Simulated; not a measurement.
## SrLi2Sb2 single point

The input, for the program (plane waves, PAW):

```yaml
crystal:
  lattice:
    - [-0.033258, 5.058163, 0.013837]
    - [-0.085296, 0.021266, 7.600346]
    - [8.144132, 2.464472, -3.883327]
  atoms:
    - { symbol: Sb, position: [0.00895, 0.302232, 0.992357] }
    - { symbol: Sb, position: [0.984689, 0.666186, 0.982289] }
    - { symbol: Sb, position: [0.267694, 0.210803, 0.418094] }
    - { symbol: Sb, position: [0.704581, 0.753605, 0.558117] }
    - { symbol: Sr, position: [0.372081, 0.639768, 0.26172] }
    - { symbol: Sr, position: [0.638108, 0.35213, 0.74645] }
    - { symbol: Li, position: [0.835505, 0.38074, 0.369123] }
    - { symbol: Li, position: [0.177882, 0.014099, 0.633217] }
    - { symbol: Li, position: [0.817887, 0.963451, 0.340719] }
    - { symbol: Li, position: [0.21353, 0.628936, 0.631463] }
kpoints:
  mp_grid: { grid: [4, 3, 3], shift: [0.5, 0.5, 0.5] }
magnetization:
  spin_polarized: false
scf:
  occupations: { method: methfessel_paxton, width: 0.2736 }
  lower_state_search: "off"
  max_iter: 200
hamiltonian:
  pseudopotentials: { kind: paw }
  xc: lda
basis:
  ecutwfc: 420
  fft_grid_basis: typed
output:
  forces: true
  stress: true
  eigenvalues: true
  populations: true
  elf: true
  write_potential: true
  volumetric_format: npy
  dos:
    e_range: [-12, 8]
    de: 0.05
    projected: { site_lists: { Li: [Li], Sb: [Sb], Sr: [Sr] } }
checkpoint:
  read: saved_state
```

The saved state is an earlier solution for the same cell, perhaps on another mesh. 

Excerpt of what it printed:

```
Pseudopotentials: kind: paw
Pseudopotential: Sb, paw, valence charge 15, recommended cutoff 420 eV (normal), Sb.paw
Pseudopotential: Sr, paw, valence charge 10, recommended cutoff 420 eV (normal), Sr.paw
Pseudopotential: Li, paw, valence charge 3, recommended cutoff 420 eV (normal), Li.paw
Functional definition: SPW92
  exchange = slater_x
  correlation = pw_c
Crystal: 10 atoms, lattice volume = 312.036 Å³
Basis set: ecut = 420 eV, 6129 PW (Γ)
Bands: 56, of which v1, the nominal top of the filled ones, is band 46 counted from 1 (45 counted from 0)
Symmetry: 1 space group operations
Space group: P1 (ITA 1), of the structure as read, at distance tolerance 6.8e-5 Å
k-points: 18 of 36 (time reversal used)
Initial density: read from a saved state, or passed on in memory by an earlier SCF of this step, an earlier step, the calling program or the single point that the run made first
Functional: x = slater, c = lda
SCF iter   1: F=—  Δρ=4.31e-4  dr2=7.16e-4
SCF iter   2: F=—  S|Δr|=    0.00e0  Δρ=2.18e-4  dr2=2.46e-4
SCF iter   3: F=—  S|Δr|=    0.00e0  Δρ=7.55e-5  dr2=2.97e-5
SCF iter   4: F=—  S|Δr|=    0.00e0  Δρ=1.64e-5  dr2=1.55e-6
SCF iter   5: F=—  S|Δr|=    0.00e0  Δρ=5.22e-6  dr2=1.49e-7
SCF iter   6: F=-33043.8263 eV  S|Δr|=    0.00e0  Δρ=1.56e-6  dr2=1.05e-8
Free energy (F): -33043.8263 eV
Harris-Foulkes:  -33043.8263 eV  (|F-HF|=2.74e-9)
Internal energy: -33043.8327 eV  (E = F + TS)
E sigma→0 (E₀):  -33043.8279 eV
Entropy (-TS):   0.0064 eV (0.642 meV/atom)
Fermi energy:    4.4957 eV
Step filling:    the computed levels leave a gap of 0.0016 eV = 0.0 smearing widths at the electron count; against every level under it full and every level over it empty, smearing changes F+E_penalty+E_count by +1.341 meV and its σ→0 estimate by -0.263 meV
--- Per-component energies (eV) ---
  E_band       = -1496.5682
  E_kinetic    = 1404.7967
  E_local      = -10152.9346  (includes V_loc(G=0)·N_el)
  E_nonlocal   = 1746.1796
  E_hartree    = 4193.4601
  E_xc         = -931.8309
  E_vxc        = -761.5971  (∫ρ·V_xc dr)
  E_paw        = -22977.7598  (= ΣΔE_a)
  E_vpaw       = -2119.9326  (= ΣTr[D̂ρ^β])
  E_aug_tail   = 0.0000  (compensation charges beyond the density's cutoff)
  E_ewald      = -6328.5675
  E_core_change = 2.8236  (= ΣΔE_core)
  E_smearing   = 0.0064  (= −TS)
--- Forces (eV/Å), atoms counted from 1 ---
  atom   1  Sb     0.0671     0.0012     0.2290
  atom   2  Sb     0.3229     0.2326    -0.1500
  atom   3  Sb     0.2431     0.2869    -0.3928
  atom   4  Sb     0.0921     0.3743     0.9067
  atom   5  Sr    -0.3362    -0.1526    -0.2088
  atom   6  Sr    -0.3109    -0.2204     0.1187
  atom   7  Li    -0.4635    -0.1877    -0.3413
  atom   8  Li     0.1321     0.0255    -0.0791
  atom   9  Li    -0.0004    -0.0007     0.2245
  atom  10  Li     0.2538    -0.3591    -0.3068
--- Stress (GPa, compression-positive) ---
       -2.7243       0.2035       0.6964
        0.2035      -5.6437       0.0488
        0.6964       0.0488      -3.2438
  P = ⅓ Tr σ = -3.8706 GPa (-38.706 kbar)
--- Löwdin populations: 10 sites ---
  site symbol       q [e]
     0     Sb     15.7303
     1     Sb     15.7494
     2     Sb     16.2601
     3     Sb     16.3325
     4     Sr      8.4633
     5     Sr      8.4590
     6     Li      2.4735
     7     Li      2.5148
     8     Li      2.5047
     9     Li      2.4705
  spilling = 0.0113 (of n_electrons = 92.0000)
```

Origin: a cell with a point defect, so it need not be a known compound. Caveats: the k mesh is coarse if the cell is a metal; wide smearing.

Timing: the run behind this (10 atoms in its input) took 5.7 s of wall time on 2 threads (processor not recorded). The program was a development build.
